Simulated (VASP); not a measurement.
Crystal: NiF2.

```xyz
3
Lattice="2.5436 -1.5593 0.0000 2.5436 1.5593 0.0000 -0.0025 0.0000 3.5870" Properties=species:S:1:pos:R:3 pbc="T T T"
Ni    0.0000    0.0000    0.0000
F     3.4987    0.0000    1.0363
F     1.5859    0.0000    2.5507
```

The cell comes from a database or a generator and needn't be the stable form of this composition.

Base run:

* Program: VASP 6.6.1
* Functional: PBE
* Potentials or basis: VASP PAW PBE potentials, release 64 (Ni, F)
* Cutoff: 520 eV
* k mesh: 7 × 7 × 5
* Occupations: gaussian, width 0.05 eV
* Spin: collinear spin, random start
* Starting moments: [0.62, 0.0, 0.0] μB

Its results: band gap on the k mesh 1.28 eV, indirect (least direct gap 1.30 eV); pressure 17.1 GPa; net moment 2.00 μB per cell; site moments Ni +1.65; F +0.16 μB; largest force 1.822 eV/Å.

Question: The run is repeated on the same cell with these changes: moments at the start from [0.62, 0.0, 0.0] to [0.52, 0.0, 0.0]; hubbard terms from none to Ni d U = 7 eV. What comes out?

Answer: Band gap on the k mesh 4.71 eV, indirect (least direct gap 5.18 eV); pressure 13.7 GPa; net moment 2.00 μB per cell; site moments Ni +1.87; F +0.07 μB; largest force 2.078 eV/Å.

Caveats: an odd mesh through Γ misses points on the zone boundary, where band edges often lie; a cell with one magnetic atom can't hold antiferromagnetic order, which such compounds often take; forces of over 1 eV/Å show positions far from the minimum, so gaps and moduli don't describe the material at rest; so large a pressure means that the cell lies far from this level's equilibrium, or that cutoff or potentials fall short (some runs).

Not every run made on this cell is shown here.

Wall times with 3 atoms in the input: PBE single point, 44 s; PBE+U single point, 61 s. They ran on one MPI rank of Intel Xeon Platinum 8488C (Sapphire Rapids). Launch command: `mpirun -np 1 vasp_std > vasp.out`. The times give a sense of scale, and aren't a controlled comparison. The hosts were shared with other jobs.
